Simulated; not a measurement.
**What a change of settings does: SiC (zincblende type)**

First run: DFT, LDA, PAW with the program's default frozen-core files, scalar-relativistic.

Command: `dft run input.yaml --threads 1 --pin off --max-ram 2048MiB --backend cpu --events-out ev --progress --plain --runs-dir out` It took 5.2 s on 1 thread of Arm Neoverse V1, with other jobs on the host, peak memory 0.3 GiB.

```yaml
crystal:
  lattice:
    - [0.0, 2.1644310222, 2.1644310222]
    - [2.1644310222, 0.0, 2.1644310222]
    - [2.1644310222, 2.1644310222, 0.0]
  atoms:
    - { symbol: Si, position: [0.0, 0.0, 0.0] }
    - { symbol: C, position: [0.25, 0.25, 0.25] }
kpoints:
  mp_grid: { grid: [17, 17, 17] }
  band_path:
    path:
      - [0.0, 0.0, 0.0]
      - [-0.5, -0.5, 0.0]
      - [-0.375, -0.375, 0.25]
      - [-0.375, 0.0, 0.375]
      - [0.0, 0.0, 0.0]
      - [0.0, 0.0, 0.5]
      - [-0.5, -0.25, 0.25]
      - [-0.5, -0.5, 0.0]
    npoints: 8
scf:
  occupations: { method: fermi_dirac, width: 0.05 }
hamiltonian:
  xc: lda
  pseudopotentials: { kind: paw }
output:
  forces: true
  stress: true
  eigenvalues: true
  populations: true
  dos: { projected: true, de: 0.2, e_range: [-14, 8] }
```

The cell comes from a relaxation on PAW files under the same functional, begun from a prototype that needn't be the stable phase.

This run: the series' base cell.

It converges in 6 SCF iterations at a pressure of 0.02 GPa, cutoff 420 eV.

The input is then changed:

```diff
 scf:
-  occupations: { method: fermi_dirac, width: 0.05 }
+  occupations: { method: fermi_dirac, width: 0.01 }
 hamiltonian:
   xc: lda
-  pseudopotentials: { kind: paw }
+  pseudopotentials: { kind: paw, source: dft }
 output:
   populations: true
-  dos: { projected: true, de: 0.2, e_range: [-14, 8] }
+  write_density: true
+  write_potential: true
+  elf: true
+  volumetric_format: npy
```

Task: What does the second run give?

Result: It converges in 7 SCF iterations at a pressure of -0.07 GPa, cutoff 820 eV. More than one line changes, and not each need have an effect. Results part of its log:
```
SCF 1 converged in 7 iterations: F = -852.131327 eV  dr2 = 6.18e-9
  greatest PAW one-centre occupation: 0.500 electrons in one spin orbital (limit 2), on the Si atom at site 0 (counted from 0), in its partial waves of l = 0
NSCF: frozen V_eff on 57 k-points
SCF converged after 7 iterations
Free energy (F): -852.131327 eV
Harris-Foulkes:  -852.131327 eV  (|F-HF|=4.27e-9)
Internal energy: -852.131327 eV  (E = F + TS)
E sigma→0 (E₀):  -852.131327 eV
Fermi energy:    10.195551 eV
--- Per-component energies (eV) ---
  E_band       = 28.852495
  E_kinetic    = 151.673138
  E_local      = -111.334809  (includes V_loc(G=0)·N_el)
  E_nonlocal   = 45.300201
  E_hartree    = 31.244593
  E_xc         = -112.443767
  E_vxc        = -110.508199  (∫ρ·V_xc dr)
  E_paw        = -570.017320  (= ΣΔE_a)
  E_vpaw       = -8.767572  (= ΣTr[D̂ρ^β])
  E_aug_tail   = -0.000005  (compensation charges beyond the density's cutoff)
  E_ewald      = -286.700685
  E_core_change = 0.147327  (= ΣΔE_core)
  E_smearing   = -0.000000  (= −TS)
  E_closure    = 0.000000  (closes the sum)
  Σ components = -852.131327   (vs F -852.131327, Δ=0.00e0)
--- Forces (eV/Å), atoms counted from 1 ---
  atom   1  Si     0.00000000    -0.00000000     0.00000000
  atom   2  C     -0.00000000     0.00000000    -0.00000000
  max |Σ_I F_I| component: 1.48e-16 eV/Å
--- Stress (GPa, compression-positive) ---
       -0.066217      -0.000000       0.000000
       -0.000000      -0.066217       0.000000
       -0.000000       0.000000      -0.066217
  P = ⅓ Tr σ = -0.0662 GPa (-0.662 kbar)
--- Band table (eV; the first three rows and the last of 165) ---
  k-point 0: bands = ["-5.9571", "9.5261", "9.5261", "9.5261", "16.0338", "16.8603", "16.8603", "16.8603"]
  k-point 1: bands = ["-5.8880", "9.1503", "9.4769", "9.4769", "16.1699", "16.9227", "16.9528", "16.9528"]
  k-point 2: bands = ["-5.6817", "8.1939", "9.3436", "9.3436", "16.1795", "17.1823", "17.1823", "17.3751"]
  k-point 164: bands = ["-0.5715", "2.4601", "4.3178", "4.9732", "14.6456", "18.6941", "18.8273", "19.9728"]
--- Löwdin populations: 2 sites ---
  site symbol       q [e]
     0     Si      2.9295
     1      C      4.9981
  spilling = 0.009051 (of n_electrons = 8.000000)
```
